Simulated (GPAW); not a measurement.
# A GW chain in GPAW: TiO2 (C2/m)

Aim: the G0W0 gap of TiO2 (C2/m) on LDA, step by step.

Main program and level: GPAW 26.7.0; LDA and many-body steps on it, plane waves.

## 1. The starting structure

It takes space group C2/m (No. 12, monoclinic). Conventional cell: a = 12.307 Å, b = 3.767 Å, c = 6.616 Å, α = 90.00°, β = 106.95°, γ = 90.00°. Nearest to Ti lie 5 O at 1.78 to 2.03 Å. Ti has 6 O at 1.86 to 2.16 Å nearest. O has 3 Ti at 1.86 to 2.16 Å nearest. Nearest to O lie 3 Ti at 1.94 to 2.03 Å. Nearest to O lie 2 Ti at 1.78 to 1.87 Å. O has 3 Ti at 1.96 to 2.16 Å nearest. Farther neighbours and most contacts between anions are not listed.

The cell and positions are those that the Materials Project relaxed with its own functionals (PBE, PBE+U or r2SCAN), kept fixed. This is not the form that TiO2 usually takes at ambient conditions.

## 2. Ground state

This step: GPAW 26.7.0; DFT, LDA, plane waves, PAW.

The ground-state density comes first.

Contents of run.py:

```python
import json
import numpy as np
from gpaw.mpi import world
from ase import Atoms
from gpaw import GPAW, PW, FermiDirac

atoms = Atoms(['Ti', 'Ti', 'Ti', 'Ti', 'O', 'O', 'O', 'O', 'O', 'O', 'O', 'O'],
    cell=[[6.1535771931, -1.8834685000, 0.0000000000],
      [6.1535771931, 1.8834685000, 0.0000000000],
      [-1.9283261078, 0.0000000000, 6.3289668713]],
    scaled_positions=[[0.8047140000, 0.8047140000, 0.7162380000],
      [0.0999290000, 0.0999290000, 0.7103980000],
      [0.1952860000, 0.1952860000, 0.2837620000],
      [0.9000710000, 0.9000710000, 0.2896020000],
      [0.0583525000, 0.0583525000, 0.3699790000],
      [0.6380690000, 0.6380690000, 0.7066030000],
      [0.1328115000, 0.1328115000, 0.0047090000],
      [0.9416475000, 0.9416475000, 0.6300210000],
      [0.7365115000, 0.7365115000, 0.3475000000],
      [0.8671885000, 0.8671885000, 0.9952910000],
      [0.2634885000, 0.2634885000, 0.6525000000],
      [0.3619310000, 0.3619310000, 0.2933970000]],
    pbc=(True, True, True))
calc = GPAW(mode=PW(600),
    xc='LDA',
    kpts={'size': (6, 6, 4), 'gamma': True},
    occupations=FermiDirac(0.001),
    nbands=-12,
    convergence={'density': 1e-6, 'bands': -3},
    maxiter=100,
    txt='gs.txt')
atoms.calc = calc
res = {'energy': atoms.get_potential_energy()}
kpts = calc.get_ibz_k_points()
res['kpts'] = kpts
res['eigenvalues'] = [calc.get_eigenvalues(kpt=k) for k in range(len(kpts))]
res['n_electrons'] = calc.get_number_of_electrons()
calc.write('gs.gpw')

if world.rank == 0:
    with open('result.json', 'w') as f:
        json.dump(res, f, default=lambda x: x.tolist())
```

The run is started by

```bash
$ mpirun -n 4 gpaw python run.py
```

Numbers of over 12 decimals in the logs are rounded to 6 here.

Log:

```text
__  _  _
 | _ |_)|_||  |
 |__||  | ||/\| - 26.7.0

Input parameters:
  mode=PW(ecut=600.0),
  convergence={'density': 1e-06, 'bands': -3},
  kpts=MonkhorstPack(size=(6, 6, 4), gamma=True),
  maxiter=100,
  nbands=-12,
  occupations=Occupations(name='fermi-dirac', width=0.001, fixmagmom=False),
  xc=XC(name='LDA')
  [... matrices ...]
Diagonalizing LCAO Hamiltonian
Converting LCAO to pw mode

                             O

       Ti   O          O    Ti   O

       O    Ti   O          O    Ti

           O

Atoms  # Å, Bohr magnetons
|    | symbol |         x |         y |        z |    initial magnetic moments |
|  0 |     Ti |  8.522599 | -0.000000 | 4.533047 | ( 0.0000,  0.0000,  0.0000) |
|  1 |     Ti | -0.140037 | -0.000000 | 4.496085 | ( 0.0000,  0.0000,  0.0000) |
|  2 |     Ti |  1.856229 | -0.000000 | 1.795920 | ( 0.0000,  0.0000,  0.0000) |
|  3 |     Ti | 10.518866 |  0.000000 | 1.832881 | ( 0.0000,  0.0000,  0.0000) |
|  4 |      O |  0.004713 | -0.000000 | 2.341585 | ( 0.0000,  0.0000,  0.0000) |
|  5 |      O |  6.490253 |  0.000000 | 4.472067 | ( 0.0000,  0.0000,  0.0000) |
|  6 |      O |  1.625451 | -0.000000 | 0.029803 | ( 0.0000,  0.0000,  0.0000) |
|  7 |      O | 10.374115 | -0.000000 | 3.987382 | ( 0.0000,  0.0000,  0.0000) |
|  8 |      O |  8.394267 |  0.000000 | 2.199316 | ( 0.0000,  0.0000,  0.0000) |
|  9 |      O |  8.753377 |  0.000000 | 6.299164 | ( 0.0000,  0.0000,  0.0000) |
| 10 |      O |  1.984561 | -0.000000 | 4.129651 | ( 0.0000,  0.0000,  0.0000) |
| 11 |      O |  3.888576 |  0.000000 | 1.856900 | ( 0.0000,  0.0000,  0.0000) |

Unit cell  # Å
| periodic |         x |         y |        z |  lengths |     angles |
|      yes |  6.153577 | -1.883468 | 0.000000 | 6.435368 | 106.182185 |
|      yes |  6.153577 |  1.883468 | 0.000000 | 6.435368 | 106.182185 |
|      yes | -1.928326 |  0.000000 | 6.328967 | 6.616212 |  34.036290 |

Number of symmetries: 4
Symmetry operations  # r_c * U_cc + t_c -> r_c
|   | kind |            matrix            |
| 0 |  E   |  1, 0, 0,  0, 1, 0,  0, 0, 1 |
| 1 |  σ   |  0, 1, 0,  1, 0, 0,  0, 0, 1 |
| 2 |  C2  |  0,-1, 0, -1, 0, 0,  0, 0,-1 |
| 3 |  i   | -1, 0, 0,  0,-1, 0,  0, 0,-1 |

BZ-sampling:
  Number of BZ points: 144
  Number of IBZ points: 47

  Monkhorst-Pack size: [6, 6, 4]
  Monkhorst-Pack shift: [0.083333, 0.083333, 0.125]

K-points  # in reciprocal-cell coordinates
|     |                                coordinates |     weight |
|   0 | (  0.00000000,   0.00000000,   0.00000000) | 0.00694444 |
|   1 | (  0.00000000,   0.00000000,   0.25000000) | 0.01388889 |
|   2 | (  0.00000000,   0.00000000,   0.50000000) | 0.00694444 |
|   3 | (  0.16666667,  -0.16666667,   0.00000000) | 0.01388889 |
|   4 | (  0.16666667,  -0.16666667,   0.25000000) | 0.02777778 |
|   5 | (  0.16666667,  -0.16666667,   0.50000000) | 0.01388889 |
|   6 | (  0.16666667,   0.00000000,  -0.25000000) | 0.02777778 |
|   7 | (  0.16666667,   0.00000000,   0.00000000) | 0.02777778 |
|   8 | (  0.16666667,   0.00000000,   0.25000000) | 0.02777778 |
|   9 | (  0.16666667,   0.00000000,   0.50000000) | 0.02777778 |
| ... |                                            |            |
|  46 | (  0.50000000,   0.50000000,   0.50000000) | 0.00694444 |

Plane wave coefficients: 4923
Cutoff: 600.0 eV

Spin-components: 1 (collinear spins)
Bands:           60
Projectors:      64
Spin-degeneracy: 2
Datatype:        complex128

  Storage: CPU
  Wave functions: 220_862_400 bytes (55_215_600 per core)
  Projectors: 117_793_280 bytes (29_448_320 per core)
  [... matrices ...]
Parallelization:
  kpt:    4
  domain: 1
  band:   1

Density:
  Valence electrons: 96.0
  Components: 1
  Grid points: [40 40 40]
  Charge: 0.0  # |e|

Potential:
  Grid points: [40 40 40]

species:
  Ti:
    name:    Titanium
    Z:       22.0
    valence: 12
    core:    10
    charge:  0.0  # [|e|]
    compensation charges:
      type: gauss
      rc: 0.38  # [Å]
      lmax: 2
    cutoffs:
      filter: 2.23  # [Å]
      core: 1.02  # [Å]
    projectors
    | kind |    occ | energy [eV] | rcut [Å] |
    |   3s |  2.000 |     -62.257 |    1.270 |
    |   4s |  2.000 |      -4.593 |    1.270 |
    |   3p |  6.000 |     -38.791 |    1.058 |
    |   4p |  0.000 |      -1.536 |    1.058 |
    |   3d |  2.000 |      -4.463 |    1.058 |
    |    d |        |      22.748 |    1.058 |

    Using partial waves for Ti as LCAO basis

  O:
    name:    Oxygen
    Z:       8.0
    valence: 6
    core:    2
    charge:  0.0  # [|e|]
    compensation charges:
      type: gauss
      rc: 0.21  # [Å]
      lmax: 2
    cutoffs:
      filter: 1.17  # [Å]
      core: 0.83  # [Å]
    projectors
    | kind |    occ | energy [eV] | rcut [Å] |
    |   2s |  2.000 |     -23.752 |    0.688 |
    |   2p |  4.000 |      -9.195 |    0.598 |
    |    s |        |       3.459 |    0.688 |
    |    p |        |      18.016 |    0.598 |
    |    d |        |       0.000 |    0.619 |

    Using partial waves for O as LCAO basis

Reference energy: -108919.060784  # eV

eigensolver:
  PPCG
  Converge bands: -3
  niter=2

density mixing:
  MSR1-Mixer
  Pratt-step length: 0.05
  Maximum mixing coefficient: 0.75
  Old densities: 10
  SVD Regularization: 0.005
  Good broyden scale: 1.0
  Trust region scale: 1.0
  Backstep threshold: 4.0
  History deletion threshold: 6.0
  Fourier metric: weight=20.0, sigma=0.015

occupation numbers:
  Fermi-Dirac:
    width: 0.0010  # eV

poisson solver:
  ecut: 4800.0  # eV

xc functional:
  name: None

Initialization done in: 7.346 s

convergence criteria:
- Maximum integral of absolute [dens]ity change: 1e-06 electrons / valence electron
- Maximum [total energy] change in last 3 cyles: 0.0005 eV / valence electron
- Maximum integral of absolute [eigenst]ate change: 4e-08 eV^2 / valence electron
maximum number of iterations: 100

SCF iterations
|iter     |     time |      energy | eigst |  dens |
|iter:   1|  | -131.759657 | +0.47 |       |
|iter:   2|  | -125.901728 | -0.70 | -0.79 |
|iter:   3|  | -115.607163 | +0.69 | -0.85 |
|iter:   4|  | -114.366163 | -0.22 | -1.26 |
|iter:   5|  | -114.199276 | -1.20 | -1.59 |
|iter:   6|  | -114.159956 | -1.68 | -1.84 |
|iter:   7|  | -114.150232 | -2.30 | -2.28 |
|iter:   8|  | -114.147358c| -2.90 | -2.66 |
|iter:   9|  | -114.147449c| -3.50 | -3.16 |
|iter:  10|  | -114.147399c| -3.86 | -3.40 |
|iter:  11|  | -114.147390c| -4.11 | -3.94 |
|iter:  12|  | -114.147390c| -4.45 | -4.49 |
|iter:  13|  | -114.147390c| -4.59 | -4.66 |
|iter:  14|  | -114.147390c| -4.84 | -5.16 |
|iter:  15|  | -114.147390c| -5.03 | -5.76 |
|iter:  16|  | -114.147390c| -5.17 | -6.23c|
|iter:  17|  | -114.147390c| -5.25 | -6.52c|
|iter:  18|  | -114.147390c| -5.32 | -6.88c|
|iter:  19|  | -114.147390c| -5.57 | -7.40c|
|iter:  20|  | -114.147390c| -5.63 | -7.92c|
|iter:  21|  | -114.147390c| -5.84 | -8.44c|
|iter:  22|  | -114.147390c| -5.87 | -8.75c|
|iter:  23|  | -114.147390c| -5.97 | -8.95c|
|iter:  24|  | -114.147390c| -6.08 | -9.49c|
|iter:  25|  | -114.147390c| -6.19 | -9.73c|
|iter:  26|  | -114.147390c| -6.35 | -9.85c|
|iter:  27|  | -114.147390c| -6.37 | -9.77c|
|iter:  28|  | -114.147390c| -6.51 |-10.04c|
|iter:  29|  | -114.147390c| -6.65 |-10.26c|
|iter:  30|  | -114.147390c| -6.74 |-10.60c|
|iter:  31|  | -114.147390c| -6.78 |-10.63c|
|iter:  32|  | -114.147390c| -6.90 |-10.67c|
|iter:  33|  | -114.147390c| -7.04 |-10.61c|
|iter:  34|  | -114.147390c| -7.08 |-10.97c|
|iter:  35|  | -114.147390c| -7.23 |-10.70c|
|iter:  36|  | -114.147390c| -7.31 |-10.82c|
|iter:  37|  | -114.147390c| -7.42c|-10.72c|

Converged in 37 steps
SCF loop duration: 134.743 s (3.642 s/step)
Energy contributions relative to reference atoms: (reference = -108919.060784)
  [... matrices ...]
Energy contributions:
  Kinetic:          84.949686
  Coulomb:        -108.908805
  Zero:              1.698337
  External:          0.000000
  Xc:              -91.886608
  Entropy:          -0.000000
  Spinorbit:         0.000000
  ----------------------------
  Free energy:    -114.147390
  Extrapolated:   -114.147390

dipole moment: (0.000011, -0.000000, 0.000007)  # |e|*Ang

Fermi level: 3.774
Eigenvalues  # (at kpt = [0.000, 0.000, 0.000])
| band index |      eig [eV] | occ [0-2] |
|          0 |       -52.699 |     2.000 |
|        ... |               |           |
|         40 |         1.555 |     2.000 |
|         41 |         1.598 |     2.000 |
|         42 |         1.910 |     2.000 |
|         43 |         1.914 |     2.000 |
|         44 |         2.041 |     2.000 |
|         45 |         2.048 |     2.000 |
|         46 |         2.447 |     2.000 |
|         47 |         2.618 |     2.000 |
|         48 |         5.475 |     0.000 |
[...]
|         52 |         6.108 |     0.000 |
|         53 |         6.578 |     0.000 |
|         54 |         7.118 |     0.000 |
|         55 |         7.269 |     0.000 |
|        ... |               |           |
|         59 |         7.856 |     0.000 |

Gap: 2.679 eV
Transition (v -> c):
  (s=0, k=20, n=47, [0.33, -0.17, 0.50]) -> (s=0, k=0, n=48, [0.00, 0.00, 0.00])
Direct/indirect transitions are different
Direct gap: 2.857 eV
Transition at: (s=0, k=11, n=47, [0.17, 0.17, 0.00])
# Writing to gs.gpw (mode='')
  [... matrices ...]

timing:  # [seconds]
  Total: 142.143  # ━━━━━━━━━━━━━━━━━━━━━━━━━━━━━━━━━━━━━━━━━━━━━━━━━━━━━━━━━
  Init:    7.073  # ━━━
  SCF:   134.743  # ━━━━━━━━━━━━━━━━━━━━━━━━━━━━━━━━━━━━━━━━━━━━━━━━━━━━━━
```

The job ended after 2.4 min (4 MPI ranks of Intel Xeon 6975P-C (Granite Rapids), shared host; peak memory 1.6 GiB; 9.6 min of CPU time).

Numbers from this step:

| Item | Value |
| --- | --- |
| total energy | -114.1474 eV |
| gap | 2.679 eV |
| k of the valence top | 0.3333, -0.1667, 0.5 |
| k of the conduction bottom | 0, 0, 0 |
| least direct gap | 2.857 eV |

The gap is indirect, with the least direct gap 0.18 eV higher.

## 3. Bands along the symmetry lines

Levels along a band path, at the cheap level, show where the edges lie and whether the meshes to come will hold them.

Contents of run.py:

```python
import json
import numpy as np
from gpaw.mpi import world
from gpaw import GPAW

path = [[0.000000, 0.000000, 0.000000],
    [-0.034449, 0.034449, 0.000000],
    [-0.068899, 0.068899, 0.000000],
    [-0.103348, 0.103348, 0.000000],
    [-0.137797, 0.137797, 0.000000],
    [-0.172247, 0.172247, 0.000000],
    [-0.206696, 0.206696, 0.000000],
    [-0.241146, 0.241146, 0.000000],
    [-0.275595, 0.275595, 0.000000],
    [-0.724405, -0.275595, 0.000000],
    [-0.696354, -0.303646, 0.000000],
    [-0.668304, -0.331696, 0.000000],
    [-0.640253, -0.359747, 0.000000],
    [-0.612203, -0.387797, 0.000000],
    [-0.584152, -0.415848, 0.000000],
    [-0.556101, -0.443899, 0.000000],
    [-0.528051, -0.471949, 0.000000],
    [-0.500000, -0.500000, 0.000000],
    [-0.437500, -0.437500, 0.000000],
    [-0.375000, -0.375000, 0.000000],
    [-0.312500, -0.312500, 0.000000],
    [-0.250000, -0.250000, 0.000000],
    [-0.187500, -0.187500, 0.000000],
    [-0.125000, -0.125000, 0.000000],
    [-0.062500, -0.062500, 0.000000],
    [0.000000, 0.000000, 0.000000],
    [-0.062500, -0.062500, 0.062500],
    [-0.125000, -0.125000, 0.125000],
    [-0.187500, -0.187500, 0.187500],
    [-0.250000, -0.250000, 0.250000],
    [-0.312500, -0.312500, 0.312500],
    [-0.375000, -0.375000, 0.375000],
    [-0.437500, -0.437500, 0.437500],
    [-0.500000, -0.500000, 0.500000],
    [-0.529785, -0.470215, 0.500000],
    [-0.559570, -0.440430, 0.500000],
    [-0.589356, -0.410644, 0.500000],
    [-0.619141, -0.380859, 0.500000],
    [-0.648926, -0.351074, 0.500000],
    [-0.678711, -0.321289, 0.500000],
    [-0.708496, -0.291504, 0.500000],
    [-0.738281, -0.261719, 0.500000],
    [-0.261719, 0.261719, 0.500000],
    [-0.229004, 0.229004, 0.500000],
    [-0.196289, 0.196289, 0.500000],
    [-0.163574, 0.163574, 0.500000],
    [-0.130859, 0.130859, 0.500000],
    [-0.098144, 0.098144, 0.500000],
    [-0.065430, 0.065430, 0.500000],
    [-0.032715, 0.032715, 0.500000],
    [0.000000, 0.000000, 0.500000],
    [0.000000, 0.000000, 0.437500],
    [0.000000, 0.000000, 0.375000],
    [0.000000, 0.000000, 0.312500],
    [0.000000, 0.000000, 0.250000],
    [0.000000, 0.000000, 0.187500],
    [0.000000, 0.000000, 0.125000],
    [0.000000, 0.000000, 0.062500],
    [0.000000, 0.000000, 0.000000],
    [-0.500000, 0.000000, 0.500000],
    [-0.437500, 0.000000, 0.437500],
    [-0.375000, 0.000000, 0.375000],
    [-0.312500, 0.000000, 0.312500],
    [-0.250000, 0.000000, 0.250000],
    [-0.187500, 0.000000, 0.187500],
    [-0.125000, 0.000000, 0.125000],
    [-0.062500, 0.000000, 0.062500],
    [0.000000, 0.000000, 0.000000],
    [-0.062500, 0.000000, 0.000000],
    [-0.125000, 0.000000, 0.000000],
    [-0.187500, 0.000000, 0.000000],
    [-0.250000, 0.000000, 0.000000],
    [-0.312500, 0.000000, 0.000000],
    [-0.375000, 0.000000, 0.000000],
    [-0.437500, 0.000000, 0.000000],
    [-0.500000, 0.000000, 0.000000]]
calc = GPAW('gs.gpw').fixed_density(kpts=path,
    symmetry='off',
    nbands=58,
    convergence={'bands': 54},
    txt='bands.txt')
res = {}
kpts = calc.get_ibz_k_points()
res['kpts'] = kpts
res['eigenvalues'] = [calc.get_eigenvalues(kpt=k) for k in range(len(kpts))]
res['n_electrons'] = calc.get_number_of_electrons()

if world.rank == 0:
    with open('result.json', 'w') as f:
        json.dump(res, f, default=lambda x: x.tolist())
```

The run is started by

```bash
$ mpirun -n 4 gpaw python run.py
```

Log:

```text
Diagonalizing LCAO Hamiltonian
Converting LCAO to pw mode
convergence criteria:
- Maximum integral of absolute [eigenst]ate change: 4e-08 eV^2 / valence electron
maximum number of iterations: 100

SCF iterations
|iter     |     time |      energy | eigst |  dens |
|iter:   1|  |             | +0.23 |       |
|iter:   2|  |             | -1.38 |       |
|iter:   3|  |             | -2.51 |       |
[...]
|iter:  19|  |             | -7.12 |       |
|iter:  20|  |             | -7.29 |       |
|iter:  21|  |             | -7.44c|       |
SCF steps: 21
  __  _  _
 | _ |_)|_||  |
 |__||  | ||/\| - 26.7.0

Input parameters:
  mode=PW(ecut=600.0),
  convergence={'bands': 54},
  gpts=array([40, 40, 40]),
  kpts=KPoints(kpts=array([[ 0.      ,  0.      ,  0.      ],
         [-0.034449,  0.034449,  0.      ],
         [-0.068899,  0.068899,  0.      ],
         [-0.103348,  0.103348,  0.      ],
[...]
[-0.5     , -0.5     ,  0.      ],
         [-0.4375  , -0.4375  ,  0.      ],
         [-0.375   , -0.375   ,  0.      ],
[...]
[ 0.      ,  0.      ,  0.      ],
[...]
[-0.098144,  0.098144,  0.5     ],
[...]
[-0.032715,  0.032715,  0.5     ],
         [ 0.      ,  0.      ,  0.5     ],
         [ 0.      ,  0.      ,  0.4375  ],
[...]
[ 0.      ,  0.      ,  0.      ],
[...]
[ 0.      ,  0.      ,  0.      ],
[...]
[-0.375   ,  0.      ,  0.      ],
         [-0.4375  ,  0.      ,  0.      ],
         [-0.5     ,  0.      ,  0.      ]])),
  maxiter=100,
  nbands=58,
  occupations=Occupations(name='fermi-dirac', width=0.001, fixmagmom=False),
  parallel={},
  symmetry=Symmetry(point_group=False, time_reversal=False),
  xc=XC(name='LDA')
```

Wall time 2.3 min (4 MPI ranks); peak memory 1.9 GiB.

Numbers from this step:

```
gap                        : 2.665 eV
k of the valence top       : -0.7085, -0.2915, 0.5
k of the conduction bottom : 0, 0, 0
least direct gap           : 2.854 eV
```

The gap is 2.665 eV, −0.014 eV from the run before at this level.

The electronic bands at the labelled points (eV, zero at the top of the highest filled band):

```tsv
point	band 45	band 46	band 47	band 48	band 49	band 50	band 51	band 52
Γ	-0.77	-0.76	-0.36	-0.19	2.66	3.02	3.26	3.27
halfway	-0.66	-0.57	-0.16	-0.11	3.04	3.05	3.34	3.40
C	-0.69	-0.43	-0.27	-0.12	2.85	3.17	3.53	3.79
jump to C2	-0.69	-0.43	-0.27	-0.12	2.85	3.17	3.53	3.79
halfway	-0.49	-0.41	-0.32	-0.26	2.99	3.29	3.32	3.33
Y2	-0.89	-0.64	-0.40	-0.13	2.81	2.86	3.36	3.44
halfway	-0.80	-0.71	-0.39	-0.16	2.71	2.97	3.25	3.34
Γ	-0.77	-0.76	-0.36	-0.19	2.66	3.02	3.26	3.27
halfway	-0.83	-0.54	-0.36	-0.14	2.78	3.00	3.24	3.27
M2	-0.86	-0.42	-0.23	-0.21	2.93	3.04	3.18	3.34
halfway	-0.50	-0.40	-0.23	-0.04	3.05	3.20	3.22	3.41
D	-0.75	-0.46	-0.16	-0.01	3.06	3.10	3.35	3.73
jump to D2	-0.75	-0.46	-0.16	-0.01	3.06	3.10	3.35	3.73
halfway	-0.64	-0.54	-0.23	-0.18	2.98	3.16	3.19	3.31
A	-0.71	-0.67	-0.61	-0.45	2.78	3.05	3.21	3.34
halfway	-0.73	-0.69	-0.43	-0.34	2.71	3.06	3.22	3.27
Γ	-0.77	-0.76	-0.36	-0.19	2.66	3.02	3.26	3.27
jump to L2	-0.69	-0.53	-0.11	-0.02	3.09	3.15	3.39	3.61
halfway	-0.58	-0.47	-0.19	-0.14	3.04	3.18	3.20	3.30
Γ	-0.77	-0.76	-0.36	-0.19	2.66	3.02	3.26	3.27
halfway	-0.60	-0.53	-0.21	-0.13	3.06	3.11	3.27	3.36
V2	-0.88	-0.48	-0.22	-0.14	3.06	3.10	3.54	3.59
```

## 4. Empty states on the mesh, 4×4×2 mesh, 503 bands

The sums over transitions need many empty states on a uniform mesh; this step solves for them.

Contents of run.py:

```python
import json
import numpy as np
from gpaw.mpi import world
from gpaw import GPAW

calc = GPAW('gs.gpw').fixed_density(kpts={'size': (4, 4, 2), 'gamma': True},
    parallel={'domain': 1, 'band': 1},
    txt='nscf.txt')
calc.diagonalize_full_hamiltonian(nbands=503)
calc.write('full.gpw', mode='all')
res = {}
kpts = calc.get_ibz_k_points()
res['kpts'] = kpts
res['eigenvalues'] = [calc.get_eigenvalues(kpt=k) for k in range(len(kpts))]
res['n_electrons'] = calc.get_number_of_electrons()

if world.rank == 0:
    with open('result.json', 'w') as f:
        json.dump(res, f, default=lambda x: x.tolist())
```

The run is started by

```bash
$ mpirun -n 4 gpaw python run.py
```

Log:

```text
Diagonalizing LCAO Hamiltonian
Converting LCAO to pw mode
convergence criteria:
- Maximum integral of absolute [eigenst]ate change: 4e-08 eV^2 / valence electron
maximum number of iterations: 100

SCF iterations
|iter     |     time |      energy | eigst |  dens |
|iter:   1|  |             | +0.31 |       |
|iter:   2|  |             | -1.29 |       |
|iter:   3|  |             | -2.26 |       |
[...]
|iter:  42|  |             | -7.29 |       |
|iter:  43|  |             | -7.35 |       |
|iter:  44|  |             | -7.44c|       |
SCF steps: 44
  __  _  _
 | _ |_)|_||  |
 |__||  | ||/\| - 26.7.0

Input parameters:
  mode=PW(ecut=600.0),
  convergence={'density': 1e-06, 'bands': -3},
  gpts=array([40, 40, 40]),
  kpts=MonkhorstPack(size=(4, 4, 2), gamma=True),
  maxiter=100,
  nbands=60,
  occupations=Occupations(name='fermi-dirac', width=0.001, fixmagmom=False),
  parallel={'domain': 1, 'band': 1},
  xc=XC(name='LDA')
Matrix size: 4914x4914
# Writing to full.gpw (mode='all')
  [... matrices ...]

timing:  # [seconds]
  Total: 225.107  # ━━━━━━━━━━━━━━━━━━━━━━━━━━━━━━━━━━━━━━━━━━━━━━━━━━━━━━━━━
```

It took 4.7 min on 4 MPI ranks; peak memory 10 GiB; 19 min of CPU time.

This step gave:

| Quantity | Value |
| --- | --- |
| gap | 2.677 eV |
| k of the valence top | 0.25, -0.25, 0.5 |
| k of the conduction bottom | 0, 0, 0 |
| least direct gap | 2.857 eV |
| k points computed | 14 |
| lowest point of the top converged band, above the valence top | 114.7704 eV |

On this mesh the gap is 2.677 eV.

(Continued in part 2 of 2.)

[Paths, hosts, dates, memory and timing lines, banners, echoed tables and standing remarks are left out of the program output.]

[Logs are printed without paths, hosts, clocks, repeated set-up lines and the standing remarks that a program may print on its own settings, such as how far it seeks lower states.]

[Runs of the session that timed out or met a known fault of the program may be left out.]

[Hosts, paths, dates, database ids (printed as entryN), source tags and the programs' standing remarks are cut or masked in the printed files.]
